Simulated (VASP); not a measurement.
# Cd4Sn4O11: single point with PBE

Cd4Sn4O11:

```xyz
19
Lattice="-2.8451 -4.8746 -0.0026 -2.6953 1.5411 5.0249 -5.5118 3.1439 -5.1105" Properties=species:S:1:pos:R:3 pbc="T T T"
Cd   -2.7192   -1.5566    0.5327
Cd   -8.3296   -1.7326    0.4267
Cd   -8.2614    1.4423   -0.5952
Cd   -5.4154   -3.3508   -0.5306
Sn   -5.4283    0.0041    2.1405
Sn   -5.4977    3.1295   -2.7492
Sn   -5.5635   -0.1078   -2.3933
Sn   -5.6415   -3.1847    2.8576
O    -4.8220   -1.7745    1.3319
O    -4.8788    1.4150   -3.7568
O    -3.9637   -0.0428    3.6464
O    -6.6138   -1.6498   -1.4617
O    -9.2374   -0.4322   -1.3550
O    -3.7209   -0.3724   -1.4245
O    -1.8262    0.2952    1.4389
O    -7.2954    0.0953    1.2736
O    -7.2376   -0.2547   -3.7243
O    -4.3260    1.4278    1.2376
O    -6.2007    1.5920   -1.4116
```

The cell was built by a generator and needn't be a form met in nature.

* Program: VASP 6.6.1
* Task: single point
* Functional: PBE
* Potentials or basis: VASP PAW PBE potentials, release 64 (Cd, Sn_d, O)
* Cutoff: 520 eV
* k mesh: 4 × 4 × 3
* Occupations: gaussian, width 0.02 eV
* Spin: no spin polarisation

The pressure is 0.7 GPa and the largest force is 0.110 eV/Å. The band gap on the k mesh is 1.04 eV, indirect (least direct gap 1.52 eV).

Forces in eV/Å, atoms in the order of the input:
```
Cd  -0.028 -0.004 -0.016
Cd   0.013  0.010  0.000
Cd  -0.014  0.004  0.025
Cd   0.029 -0.019 -0.005
Sn  -0.002 -0.049 -0.029
Sn   0.005 -0.012 -0.012
Sn   0.024 -0.001  0.013
Sn  -0.072  0.058  0.059
O    0.015  0.032 -0.016
O   -0.017  0.037 -0.001
O    0.014 -0.029  0.010
O   -0.004 -0.004  0.010
O   -0.015 -0.017 -0.010
O   -0.017  0.002  0.034
O    0.010  0.021  0.002
O   -0.016  0.023 -0.011
O   -0.005 -0.022 -0.024
O    0.043 -0.023 -0.021
O    0.037 -0.008 -0.008
```

Stress tensor (GPa, compression positive):
```
 0.78  0.17  0.10
 0.17  0.87 -0.05
 0.10 -0.05  0.52
```

Levels at points of the mesh, in eV from the valence-band top:
```csv
k point,band 81,band 82,band 83,band 84,band 85,band 86,band 87,band 88,band 89,band 90
"(0.00, 0.00, 0.00)",-1.72,-1.71,-1.63,-1.59,-1.54,1.18,2.50,3.10,3.61,3.87
"(0.50, 0.00, 0.00)",-1.83,-1.65,-1.62,-1.50,-0.27,1.30,2.73,3.08,3.35,3.65
"(0.00, 0.50, 0.00)",-1.91,-1.84,-1.82,-1.56,-0.32,1.19,2.42,3.08,3.52,3.80
"(0.50, 0.50, 0.00)",-1.78,-1.75,-1.65,-1.56,0.00,1.90,2.09,3.16,3.78,3.93
```

Wall time 9.3 min on 1 thread of Intel(R) Xeon(R) 6975P-C (Granite Rapids) (shared host), peak memory 0.68 GiB.

Caveat: spin-orbit coupling is left out, which moves the levels of the heavy elements; an odd mesh through Γ misses points on the zone boundary, where band edges often lie. PBE gaps usually lie below the measured ones, often by a third to a half.
